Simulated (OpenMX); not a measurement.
Wanted: the native input for an OpenMX 3.8.5 run.

```
Task                     : density of states
Functional               : LDA
Potentials or basis      : OpenMX 2013 PBE set, Ti7.0-s3p2d2, Te7.0-s3p2d2f1, grid cutoff 500 Ry
k mesh                   : 5 × 5 × 5
Occupations              : fermi-dirac, width 0.05 eV
Spin                     : collinear spin, ferromagnetic start
Starting moments         : [1.0, 0.0] μB
Hubbard terms            : Ti U = 7 eV
Hubbard projector        : dual
Start of the occupations : orbital polarisation
Hubbard shell            : Ti d
Mixing scheme            : rmm-diis
SCF threshold            : 1e-07 Ha
Solver                   : band
Max SCF cycles           : 120
k mesh for the DOS       : 6 × 6 × 6
```

The system is TiTe.

```
Ti Te
1.0
     0.00000    3.31060    3.31060
     3.31060    0.00000    3.31060
     3.31060    3.31060    0.00000
Ti Te
1 1
Direct
  0.00000 0.00000 0.00000
  0.25000 0.25000 0.25000
```

The cell comes from a database or a generator and needn't be the stable form of this composition.

The input as run:

TiTe.dat

```
System.CurrrentDirectory             ./
System.Name                          TiTe
DATA.PATH                            ./DFT_DATA13
level.of.stdout                      1
level.of.fileout                     0
Species.Number                       2
<Definition.of.Atomic.Species
  Ti  Ti7.0-s3p2d2           Ti_PBE13
  Te  Te7.0-s3p2d2f1         Te_PBE13
Definition.of.Atomic.Species>

<Hubbard.U.values
  Ti  1s 0.0 2s 0.0 3s 0.0 1p 0.0 2p 0.0 1d 7.0 2d 0.0
  Te  1s 0.0 2s 0.0 3s 0.0 1p 0.0 2p 0.0 1d 0.0 2d 0.0 1f 0.0
Hubbard.U.values>

Atoms.Number                         2
Atoms.SpeciesAndCoordinates.Unit     Ang
<Atoms.SpeciesAndCoordinates
    1  Ti    0.0000000000    0.0000000000    0.0000000000   6.500  5.500  on
    2  Te    1.6552994800    1.6552994800    1.6552994800   8.000  8.000  off
Atoms.SpeciesAndCoordinates>

Atoms.UnitVectors.Unit               Ang
<Atoms.UnitVectors
     0.0000000000    3.3105989600    3.3105989600
     3.3105989600    0.0000000000    3.3105989600
     3.3105989600    3.3105989600    0.0000000000
Atoms.UnitVectors>

scf.XcType                           LSDA-CA
scf.SpinPolarization                 on
scf.Hubbard.U                        on
scf.Hubbard.Occupation               dual
scf.ElectronicTemperature            580.226
scf.energycutoff                     500.0
scf.maxIter                          120
scf.EigenvalueSolver                 band
scf.Kgrid                            5 5 5
scf.Mixing.Type                      rmm-diis
scf.Init.Mixing.Weight               0.01
scf.Min.Mixing.Weight                0.001
scf.Max.Mixing.Weight                0.2
scf.Mixing.History                   8
scf.Mixing.StartPulay                20
scf.criterion                        1.0e-7
MD.Type                              nomd
Dos.fileout                          on
Dos.Erange                           -25.0 15.0
Dos.Kgrid                            6 6 6
```

dos.in

```
1
1
```

pdos.in

```
1
2
1 2
```

Potentials or basis: OpenMX 2013 PBE set, Ti7.0-s3p2d2, Te7.0-s3p2d2f1, grid cutoff 500 Ry.

Run with:

```console
$ openmx TiTe.dat -nt 1 > TiTe.std
$ DosMain TiTe.Dos.val TiTe.Dos.vec < dos.in
$ DosMain TiTe.Dos.val TiTe.Dos.vec < pdos.in
```

It gave:

The band gap on the k mesh is 2.74 eV, indirect (least direct gap 3.06 eV), the net moment is 2.00 μB per cell and the site moments are Ti +2.41; Te -0.41 μB. The mulliken charges are Ti +0.68; Te -0.68 e.

Caveat: Mulliken charges move with the basis; U acts on the first radial function of the shell alone, so its value doesn't carry over to other programs; spin-orbit coupling is left out, which moves the levels of the heavy elements; an odd mesh through Γ misses points on the zone boundary, where band edges often lie; the basis of atomic orbitals isn't converged, which shifts pressures, moduli and gaps; the U is typed as a test and isn't derived for this compound.

Wall time 120 s on 1 thread of Arm Neoverse V2, on a shared host, peak memory 0.7 GiB.
